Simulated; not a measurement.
Calculated with an electronic-structure code: ThAs, settings compared

The command:

```bash
dft run input.yaml --threads 1 --pin off --max-ram 2560MiB --backend cpu --events-out ev --progress --plain --runs-dir out
```

input.yaml:

```yaml
crystal:
  lattice:
    - [0.0, 2.933255, 2.933255]
    - [2.933255, 0.0, 2.933255]
    - [2.933255, 2.933255, 0.0]
  atoms:
    - { symbol: As, position: [0.5, 0.5, 0.5] }
    - { symbol: Th, position: [0.0, 0.0, 0.0] }
  symmetry: { tolerance: 0.0003 }
kpoints:
  mp_grid: { grid: [5, 5, 5], shift: [0, 0, 0] }
magnetization:
  spin_polarized: false
scf:
  occupations: { method: fermi_dirac }
hamiltonian:
  pseudopotentials: { kind: paw }
  xc: pbe
basis:
  ecutwfc: 420
output:
  forces: true
  stress: true
  eigenvalues: true
```

Origin of the cell: a known structure type with other elements, at an estimated volume, so it need not be a known compound.

The smearing width isn't typed, so it takes its default of 0.1 eV.

Output of this run (shortened):

```
SCF iter   1: F=—  HF=-18092.546061 eV  Δρ=1.30e-3  dr2=4.17e-4
SCF iter   2: F=—  HF=-18092.546549 eV  Δρ=7.74e-4  dr2=1.58e-4
SCF iter   3: F=—  HF=-18092.546691 eV  Δρ=1.59e-4  dr2=9.66e-6
SCF iter   4: F=—  HF=-18092.546663 eV  Δρ=8.20e-5  dr2=2.44e-6
SCF iter   5: F=—  HF=-18092.546663 eV  Δρ=2.56e-5  dr2=2.99e-7
SCF iter   6: F=-18092.546663 eV  HF=-18092.546663 eV  Δρ=6.17e-6  dr2=2.01e-8
SCF 1 converged in 6 iterations: F = -18092.546663 eV  dr2 = 2.01e-8
SCF converged after 6 iterations
Free energy (F): -18092.546663 eV
Harris-Foulkes:  -18092.546663 eV  (|F-HF|=2.38e-9)
Internal energy: -18092.506434 eV  (E = F + TS)
E sigma→0 (E₀):  -18092.526549 eV
Entropy (-TS):   -0.040229 eV (-20.114 meV/atom)
Fermi energy:    14.798439 eV
--- Per-component energies (eV) ---
  E_band       = -178.718945
  E_kinetic    = 332.907395
  E_local      = -2077.688309  (includes V_loc(G=0)·N_el)
  E_nonlocal   = -511.593247
  E_hartree    = 1076.011577
  E_xc         = -470.303078
  E_vxc        = -259.804634  (∫ρ·V_xc dr)
  E_paw        = -13884.054334  (= ΣΔE_a)
  E_vpaw       = 185.438136  (= ΣTr[D̂ρ^β])
  E_aug_tail   = 0.000007  (compensation charges beyond the density's cutoff)
  E_ewald      = -2557.786446
  E_smearing   = -0.040229  (= −TS)
  Σ components = -18092.546663   (vs F -18092.546663, Δ=0.00e0)
--- Forces (eV/Å), atoms counted from 1 ---
  atom   1  As     0.000000    -0.000000     0.000000
  atom   2  Th    -0.000000     0.000000    -0.000000
  max |Σ_I F_I| component: 0.0 eV/Å
--- Stress (GPa, compression-positive) ---
        8.386481      -0.000000       0.000000
       -0.000000       8.386481      -0.000000
        0.000000       0.000000       8.386481
  P = ⅓ Tr σ = 8.3865 GPa (83.865 kbar)
```

The same input was run again with these changes:

1. `scf.n_extra_bands` default → 32; `scf.lower_state_search` default → light; `hamiltonian.hubbard` default → { sites: [{ species: Th, l: f, u_eff: 1.0 }], double_counting: amf }
2. `hamiltonian.dispersion` default → d4
3. `kpoints.mp_grid.grid` [5, 5, 5] → [3, 3, 3]; `scf.occupations.width` default → 0.05
4. `scf.max_iter` default → 2.5

```csv
run,end,SCF iterations,P (GPa),max force component (eV/Å),gap on mesh (eV),moment (μB),ΔE(σ→0) (meV/atom)
base,converged,6,8.39,0.000,–,–,0
1,converged,8,8.38,0.000,–,–,–
2,converged,6,5.02,0.000,–,–,–
3,converged,6,9.41,0.000,–,–,105.95
4,input refused,0,–,–,–,–,–
```

Energies are compared only where functional, datasets, charge and starting cell are the same.

Not properties of the system: run 3 (too coarse or loose: `kpoints.mp_grid.grid` = [3, 3, 3]).

Caveats of the base run: no moments, though an odd count or open d shells may carry them; no spin-orbit coupling, though heavy elements are present; the k mesh is coarse if the cell is a metal.

The base run ran for 0.92 s on 1 thread of Arm Neoverse V1, with other jobs on the host, peak memory 0.3 GiB, from the program's own first density.
